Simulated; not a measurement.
## Is this HfZr3Se8 structure stable?

The structure comes from a generated guess, relaxed at this level; another structure or a mixture of phases may lie lower.

These are results of an electronic-structure code, DFT PBE, scalar-relativistic, plane waves, PAW, not measurements. Plane waves to 420 eV, a 6×6×6 mesh through Γ for the 12-atom cell and 0.02 eV Gaussian smearing; no spin polarisation.

Space group P-3m1 (No. 164). a = 7.584 Å, b = 7.584 Å, c = 6.921 Å, α = 90.00°, β = 90.00°, γ = 120.00°
```tsv
atom	site	symmetry	x	y	z
Zr	3e	.2/m.	0.0000	0.5000	0.0000
Hf	1a	-3m.	0.0000	0.0000	0.0000
Se	6i	.m.	0.3312	0.1656	0.7716
Se	2d	3m.	0.3333	0.6667	0.7710
```

Formation energies are uncorrected and refer to the elements' standard structures at the same level.

Question: These tests were run: energy against the elements; elastic tensor. What do they show?

Answer:

| test | result |
| --- | --- |
| energy against the elements | −1.355 eV/atom |
| elastic tensor | least eigenvalue 1 GPa |

It fails none of these tests. Whether a mixture of other phases lies lower isn't tested here. Phonons away from Γ weren't computed.

Weakly bound directions are ill-defined at this level, which has no dispersion term. Spin–orbit coupling, which can matter for Hf, is left out. The reference form of Se is held partly by dispersion forces, which this level lacks. The run for the elastic tensor used a 6×6×6 k mesh.

Wall times with 12 atoms in the input, where recorded: PBE single point, 4.7 s; PBE cell relaxation, 42 s; PBE elastic-constant run, 19 min. They ran on 4 threads of Arm Neoverse V2. Launch command: `dft run input.yaml --threads 4 --pin off --max-ram 8192MiB --backend cpu --events-out ev --progress --plain --runs-dir out`. Each time covers all that its run computed. The hosts were shared with other jobs. The program was a development build.
